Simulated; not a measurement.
Level of theory: DFT PBE, scalar-relativistic, plane waves, PAW. Settings: cutoff 420 eV, Γ-centred meshes spaced at most about 0.3 Å⁻¹, and about 0.25 Å⁻¹ or finer for metals (2π included), Gaussian smearing. No spin polarisation in the final relaxations.

Temperature and zero-point effects are left out. All come from trial cells, and lower structures may exist.

Task: Order these relaxed structures of Al₂ClF by energy, lowest first, with the energy over the lowest of them.
1.

```cif
data_structure
_symmetry_space_group_name_H-M 'P4/mmm'
_symmetry_Int_Tables_number 123
_cell_length_a 3.3509
_cell_length_b 3.3509
_cell_length_c 6.7945
_cell_angle_alpha 90.000
_cell_angle_beta 90.000
_cell_angle_gamma 90.000
_cell_volume 76.29
loop_
_atom_site_label
_atom_site_type_symbol
_atom_site_symmetry_multiplicity
_atom_site_Wyckoff_symbol
_atom_site_fract_x
_atom_site_fract_y
_atom_site_fract_z
_atom_site_occupancy
Al1 Al 2 h 0.50000 0.50000 0.21275 1
Cl1 Cl 1 b 0.00000 0.00000 0.50000 1
F1 F 1 a 0.00000 0.00000 0.00000 1
```

2.

```cif
data_structure
_symmetry_space_group_name_H-M 'Cmmm'
_symmetry_Int_Tables_number 65
_cell_length_a 5.7792
_cell_length_b 8.5546
_cell_length_c 3.0027
_cell_angle_alpha 90.000
_cell_angle_beta 90.000
_cell_angle_gamma 90.000
_cell_volume 148.45
loop_
_atom_site_label
_atom_site_type_symbol
_atom_site_symmetry_multiplicity
_atom_site_Wyckoff_symbol
_atom_site_fract_x
_atom_site_fract_y
_atom_site_fract_z
_atom_site_occupancy
Al1 Al 4 i 0.50000 0.78048 0.00000 1
Cl1 Cl 2 a 0.00000 0.00000 0.00000 1
F1 F 2 b 0.50000 0.00000 0.00000 1
```

3.

```cif
data_structure
_symmetry_space_group_name_H-M 'R-3m:H'
_symmetry_Int_Tables_number 166
_cell_length_a 4.1789
_cell_length_b 4.1789
_cell_length_c 16.2715
_cell_angle_alpha 90.000
_cell_angle_beta 90.000
_cell_angle_gamma 120.000
_cell_volume 246.09
loop_
_atom_site_label
_atom_site_type_symbol
_atom_site_symmetry_multiplicity
_atom_site_Wyckoff_symbol
_atom_site_fract_x
_atom_site_fract_y
_atom_site_fract_z
_atom_site_occupancy
Al1 Al 6 c 0.33333 0.66667 0.88876 1
Cl1 Cl 3 a 0.00000 0.00000 0.00000 1
F1 F 3 b 0.66667 0.33333 0.83333 1
```

4.

```cif
data_structure
_symmetry_space_group_name_H-M 'Cm'
_symmetry_Int_Tables_number 8
_cell_length_a 10.2259
_cell_length_b 3.4074
_cell_length_c 9.5161
_cell_angle_alpha 90.000
_cell_angle_beta 110.172
_cell_angle_gamma 90.000
_cell_volume 311.24
loop_
_atom_site_label
_atom_site_type_symbol
_atom_site_symmetry_multiplicity
_atom_site_Wyckoff_symbol
_atom_site_fract_x
_atom_site_fract_y
_atom_site_fract_z
_atom_site_occupancy
Al1 Al 2 a 0.32013 0.00000 0.88713 1
Al2 Al 2 a 0.95416 0.00000 0.51241 1
Al3 Al 2 a 0.82731 0.00000 0.11001 1
Al4 Al 2 a 0.10619 0.50000 0.71760 1
Cl1 Cl 2 a 0.67219 0.50000 0.14339 1
Cl2 Cl 2 a 0.23307 0.50000 0.49297 1
F1 F 2 a 0.93379 0.00000 0.31242 1
F2 F 2 a 0.96933 0.50000 0.82408 1
```

Result: 4 (0 meV/atom), 2 (314 meV/atom), 3 (611 meV/atom), 1 (688 meV/atom). Forms: 4 Cm; 2 Cmmm; 3 R-3m; 1 Cl and F ordered on caesium chloride sites, P4/mmm.

Cells relaxed within their symmetry can be saddle points; a later kick test found a lower structure for Al2ClF Cmmm. Some candidate types were left out of the draw beforehand, so a known form may be missing.

Cost: 4 of the runs behind this (PBE cell relaxation; inputs of 4 to 8 atoms) needed 24 s to 4.6 min of wall time each, on one thread of Intel Xeon Platinum 8488C (Sapphire Rapids). Launch command: `dft run input.yaml --threads 1 --pin off --max-ram 2560MiB --backend cpu --events-out ev --progress --plain --runs-dir out`. The hosts were shared with other jobs. The program was a development build.
